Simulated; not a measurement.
Method: DFT PBE, scalar-relativistic, plane waves, PAW. Cutoff 420 eV, Γ-centred meshes of about 0.25 Å⁻¹ or finer for metals and 0.3 Å⁻¹ for insulators (2π included), Gaussian smearing. No spin polarisation.

Relaxed structures of Ca3Sn3N2, with energies over the first row. Coordination counts Ca or Sn atoms around N (for each partner element, those within 1.25 times its shortest distance or 1.15 times the sum of covalent radii, where it is the nearest in units of that sum or under 1.3).

```json
{"#": "1", "form": "P-3m1", "sites": "Ca 1a, 2d; Sn 2d, 1b; N 2d", "V (Å³/atom)": "22.6", "coordination": "N 6", "ΔE (meV/atom)": "0"}
{"#": "2", "form": "Pmmm", "sites": "Ca 1g, 1b, 1d; Sn 2t, 1e; N 2q", "V (Å³/atom)": "25.8", "coordination": "N 4", "ΔE (meV/atom)": "193"}
```

A further structure, relaxed alike:

```yaml
crystal:
  lattice:
    - [3.67731, 0.00000, 0.00000]
    - [0.00000, 3.67731, 0.00000]
    - [0.00000, 0.00000, 13.24561]
  atoms:
    - { symbol: Ca, position: [0.00000, 0.00000, 0.00000] }
    - { symbol: Ca, position: [0.50000, 0.50000, 0.81388] }
    - { symbol: Ca, position: [0.50000, 0.50000, 0.18612] }
    - { symbol: Sn, position: [0.00000, 0.00000, 0.65554] }
    - { symbol: Sn, position: [0.00000, 0.00000, 0.34446] }
    - { symbol: Sn, position: [0.50000, 0.50000, 0.50000] }
    - { symbol: N, position: [0.00000, 0.00000, 0.81980] }
    - { symbol: N, position: [0.00000, 0.00000, 0.18021] }
```

**Question.** Where does it fall in the ranking, and at what energy?

**Answer.** It falls between rows 1 and 2, 82 meV/atom above row 1, with space group P4/mmm (No. 123) and 22.4 Å³/atom. Counting Ca or Sn atoms around N, this cell and row 1 both have N 6. Ca on a site of symmetry 4/mmm is surrounded by 2 N at 2.39 Å and 12 Ca at 3.58–3.68 Å; Ca on a site of symmetry 4mm has 4 N at 2.60 Å, 4 Sn at 3.34 Å, 8 Ca at 3.58–3.68 Å and 1 Sn at 4.16 Å; Sn on a site of symmetry 4mm is surrounded by 1 N at 2.18 Å, 4 Sn at 3.32 Å and 4 Ca at 3.34 Å; around N lie 1 Sn at 2.18 Å, 1 Ca at 2.39 Å and 4 Ca at 2.60 Å; 1 more site not described.

With atoms moved at random, row 1 came back, yet its phonons dip to 18i cm⁻¹, so its stability is open. With atoms moved at random, the further cell came back. Row 2 had no clear such test and can be a saddle point.

Wall times, where recorded: PBE cell relaxation (3 runs, 8 atoms), 55 s to 2.2 min each on one thread; PBE phonon run, 6.5 min on 3 threads. They ran on Intel Xeon 6975P-C (Granite Rapids). Launch command of the longest: `dft run input.yaml --threads 3 --pin off --max-ram 7680MiB --backend cpu --events-out ev --progress --plain --runs-dir out`. Each time covers all that its run computed. The hosts were shared with other jobs. The program was a development build.
